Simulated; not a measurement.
The calculation used DFT PBE, scalar-relativistic, plane waves, PAW. Cutoff 420 eV, Γ-centred meshes of about 0.25 Å⁻¹ or finer for metals and 0.3 Å⁻¹ for insulators (2π included), Gaussian smearing. No spin polarisation.

Temperature and zero-point effects are left out.

Two forms of Sn4GeTe2 were relaxed alike.

A.

```xyz
7
Lattice="6.1041 0.0000 0.0000 0.0000 6.1041 0.0000 0.0000 0.0000 6.3772" Properties=species:S:1:pos:R:3 pbc="T T T"
Sn    1.7651    1.7651    1.1251
Sn    1.7651    4.3390    5.2522
Sn    4.3390    4.3390    1.1251
Sn    4.3390    1.7651    5.2522
Ge    0.0000    0.0000    0.0000
Te    0.0000    3.0520    3.1886
Te    3.0520    0.0000    3.1886
```

B.

```xyz
7
Lattice="-3.0294 3.0294 6.4210 3.0294 -3.0294 6.4210 3.0294 3.0294 -6.4210" Properties=species:S:1:pos:R:3 pbc="T T T"
Sn    1.7805   -1.7805    5.2960
Sn    1.2489    1.2489    1.1250
Sn   -1.7805    1.7805    5.2960
Sn    1.7805    1.7805    7.5460
Ge    0.0000    0.0000    6.4210
Te    0.0000    3.0294    3.2105
Te    3.0294    0.0000    3.2105
```

Problem. Which would you expect to be lower, and how large is the difference?

Solution. They are level within the accuracy (2 meV/atom apart, with A the lower in these runs). A has space group P-42m (No. 111), 33.9 Å³/atom and no gap on its mesh; B has space group I-42m (No. 121), 33.7 Å³/atom and no gap. In A, Sn has 1 Ge at 2.74 Å and 2 Te at 3.00 Å; Ge is surrounded by 4 Sn at 2.74 Å; around Te lie 4 Sn at 3.00 Å. In B, around Sn lie 1 Ge at 2.76 Å, 2 Te at 3.01 Å and 3 Sn at 3.36–3.53 Å; Ge has 4 Sn at 2.76 Å; Te is surrounded by 4 Sn at 3.01 Å. Both come from trial cells of a structure search, whose lowest cell (R-3m, 31.5 Å³/atom) lies 73 meV/atom below the lower of the two.

For metals, differences of a few meV/atom aren't resolved. These runs have no spin–orbit coupling, which can matter for Te. The zero gap of P-42m may come from the functional, which often closes small gaps. Cells relaxed within their symmetry can be saddle points. Some types were kept out of the candidates beforehand, so the set may lack a known form.

Run times: 3 of the runs behind this (PBE cell relaxation; inputs of 7 atoms) took 5.8 to 17 min of wall time each, on one thread of Arm Neoverse V2. Launch command: `dft run input.yaml --threads 1 --pin off --max-ram 2560MiB --backend cpu --events-out ev --progress --plain --runs-dir out`. The hosts were shared, and the program was a development build.
